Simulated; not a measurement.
Input file of a DFT run on RuAs2 with the program:

```yaml
crystal:
  lattice:
    - [3.260446861, 0.0, 0.0]
    - [-1.6302234305, 2.8236298093, 0.0]
    - [0.0, 0.0, 5.5680264895]
  atoms:
    - { symbol: Ru, position: [0.0, 0.0, 0.0] }
    - { symbol: As, position: [0.3333333333, 0.6666666667, 0.3017042893] }
    - { symbol: As, position: [0.6666666667, 0.3333333333, 0.6982957107] }
basis:
  ecutwfc: 420
  ecutrho_ratio: 4
kpoints:
  mp_grid: { grid: [12, 12, 6] }
hamiltonian:
  xc: lda
scf:
  occupations: { method: gaussian, width: 0.05 }
output:
  forces: true
  stress: true
  eigenvalues: true
  populations: true
```

Launched as:
```sh
dft run input.yaml --threads 2 --pin off --max-ram 2662MiB --backend cpu --events-out ev --progress --plain --runs-dir out
```

This is a trial structure; measured cells of the compound in the Crystallography Open Database are in space group Pnnm.

Task: About how long does the run take on 2 threads of Arm Neoverse V2 (shared host), and how much memory does it need?

Result: About 3.4 s, with a peak of 0.4 GiB.

What the program printed, in part:

```
Pseudopotentials: kind: paw
Pseudopotential: Ru, paw, valence charge 16, recommended cutoff 420 eV (normal), Ru.paw
Pseudopotential: As, paw, valence charge 15, recommended cutoff 420 eV (normal), As.paw
Crystal: 3 atoms, lattice volume = 51.261 Å³
Basis set: ecut = 420 eV, 1039 PW (Γ)
Bands: 28, of which v1, the nominal top of the filled ones, is band 23 counted from 1 (22 counted from 0)
Symmetry: 12 space group operations
Space group: P-3m1 (ITA 164), of the structure as read, at distance tolerance 3.7e-5 Å
k-points: 100 of 864
Initial density: superposition of atomic densities (neutral atoms: chi_scale 0, normalization atom), corrected by the library's trained network
Initial wavefunctions: pseudopotential atomic-orbital guess
Functional: x = slater, c = lda
```

```
SCF iter   1: F=—  HF=-15305.686873 eV  |F-HF|=—  |Δ(HF+E_count)|=         —  Δρ=7.80e-3  dr2=2.56e-2
SCF iter   2: F=—  HF=-15305.684262 eV  |F-HF|=—  |Δ(HF+E_count)|=   2.61e-3  Δρ=4.18e-3  dr2=7.98e-3
SCF iter   3: F=—  HF=-15305.682716 eV  |F-HF|=—  |Δ(HF+E_count)|=   1.55e-3  Δρ=6.24e-4  dr2=2.79e-4
SCF iter   4: F=—  HF=-15305.682553 eV  |F-HF|=—  |Δ(HF+E_count)|=   1.63e-4  Δρ=3.65e-4  dr2=1.10e-4
SCF iter   5: F=—  HF=-15305.682515 eV  |F-HF|=—  |Δ(HF+E_count)|=   3.79e-5  Δρ=1.12e-4  dr2=1.23e-5
SCF iter   6: F=—  HF=-15305.682512 eV  |F-HF|=—  |Δ(HF+E_count)|=   3.75e-6  Δρ=2.73e-5  dr2=1.06e-6
SCF iter   7: F=-15305.682511 eV  HF=-15305.682511 eV  |F-HF|=7.27e-8  |Δ(HF+E_count)|=   1.47e-7  Δρ=9.24e-6  dr2=8.91e-8
```

```
SCF 1 converged in 7 iterations: F = -15305.682511 eV  dr2 = 8.91e-8
SCF converged after 7 iterations
Free energy (F): -15305.682511 eV
E sigma→0 (E₀):  -15305.681380 eV
Entropy (-TS):   -0.002263 eV (-0.754 meV/atom)
Fermi energy:    15.137654 eV
--- Forces (eV/Å), atoms counted from 1 ---
  atom   1  Ru     0.00000000     0.00000000     0.00000000
  atom   2  As     0.00000000     0.00000000    -0.39063590
  atom   3  As     0.00000000     0.00000000     0.39063590
--- Stress (GPa, compression-positive) ---
       -7.984054       0.000000       0.000000
        0.000000      -7.984054       0.000000
        0.000000       0.000000      -9.409258
  P = ⅓ Tr σ = -8.4591 GPa (-84.591 kbar)
--- Band table (eV; the first three rows and the last of 100) ---
  k-point 0: bands = ["-57.5034", "-27.7485", "-27.4727", "-27.4727", "-21.0224", "-21.0224", "-21.0172", "-21.0172", "-20.9801", "-20.9801", "-20.9619", "-20.9599", "-20.9599", "-20.9573", "0.8037", "4.1708", "8.2367", "11.9692", "11.9692", "12.9865", "13.4233", "13.4233", "18.0623", "18.1290", "18.1290", "18.6442", "18.6442", "21.7647"]
  k-point 1: bands = ["-57.5034", "-27.7485", "-27.4727", "-27.4727", "-21.0218", "-21.0218", "-21.0173", "-21.0173", "-20.9796", "-20.9796", "-20.9623", "-20.9608", "-20.9608", "-20.9569", "0.9171", "3.7909", "8.7764", "11.9837", "11.9837", "12.8744", "13.4172", "13.4172", "17.5044", "17.6653", "17.6653", "19.2120", "19.2120", "21.9184"]
  k-point 2: bands = ["-57.5034", "-27.7486", "-27.4727", "-27.4727", "-21.0203", "-21.0203", "-21.0179", "-21.0179", "-20.9782", "-20.9782", "-20.9631", "-20.9631", "-20.9629", "-20.9563", "1.2199", "3.0754", "9.9411", "12.0134", "12.0134", "12.4536", "13.4053", "13.4053", "16.5658", "17.2232", "17.2232", "19.8989", "19.8989", "22.3909"]
  k-point 99: bands = ["-57.4928", "-27.7311", "-27.5557", "-27.5557", "-21.0115", "-21.0115", "-21.0112", "-21.0075", "-20.9863", "-20.9764", "-20.9764", "-20.9615", "-20.9477", "-20.9477", "4.5727", "4.5727", "9.9191", "9.9191", "10.7557", "10.8714", "12.2541", "12.2541", "14.5679", "14.5679", "15.1141", "19.7425", "19.7425", "22.7586"]
--- Löwdin populations: 3 sites ---
  site symbol       q [e]
     0     Ru     15.8777
     1     As     14.9870
     2     As     14.9870
```

In short (LDA): pressure -8.5 GPa, gap on the mesh zero (metallic), largest force component 0.391 eV/Å.

Total energies depend on the potentials used, so only differences within one code and one set of settings carry meaning.
